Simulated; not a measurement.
Computed with an electronic-structure code, DFT PBE, scalar-relativistic, plane waves, PAW. Settings of the last relaxation (7-atom cell): 420 eV, 10×10×6 k points, Gaussian smearing of 0.10 eV, collinear spin.

Energies over the elements count from the elements' standard structures at the same level (O₂ as a molecule), with no fitted energy shifts.

Question: Find a candidate tetragonal metal with formula InOs₂O₄, with a formation energy near −0.62 eV/atom and a density near 10.24 g/cm³, in a cell of 7 atoms.

Answer: InOs₂O₄, space group P4/mmm (No. 123). In is surrounded by 8 O at 2.31 Å; around Os lie 2 O at 1.84 Å; around O lie 1 Os at 1.84 Å and 2 In at 2.31 Å.

```
In Os O
1.0
     3.77772    0.00000    0.00000
     0.00000    3.77772    0.00000
     0.00000    0.00000    6.35282
In Os O
1 2 4
Direct
  0.00000 0.00000 0.50000
  0.50000 0.00000 0.00000
  0.00000 0.50000 0.00000
  0.50000 0.00000 0.29008
  0.00000 0.50000 0.29008
  0.50000 0.00000 0.70992
  0.00000 0.50000 0.70992
```

| Property | Result |
| --- | --- |
| Volume per atom | 12.95 Å³ |
| Density | 10.24 g/cm³ |
| Formation energy | −0.62 eV/atom |
| Gap on the 10×10×6 mesh of the 7-atom cell | 0 eV (a metal) |
| Net moment per atom | 0.00 μB |
| Moment by site | all under 0.1 μB |

It was reached by relaxing an invented guess, and it needn't be the stable form of this composition. Other answers may fit too; this one was computed.

These runs have no spin–orbit coupling, which can matter for Os. Symmetry constrained the relaxation, so the result can be a saddle point. Site moments count only spheres around the atoms; the net moment includes the space between them.

Wall-clock times with 7 atoms in the input, where recorded: PBE single point, 42 s; PBE cell relaxation (2 runs), 5.4 to 9 min each. They ran on one thread of Intel Xeon at 2.5 GHz (Skylake/Cascade Lake). Launch command: `dft run input.yaml --threads 1 --pin off --max-ram 2560MiB --backend cpu --events-out ev --progress --plain --runs-dir out`. Each time covers all that its run computed. The hosts were shared, so the times are rough. The program was a development build.
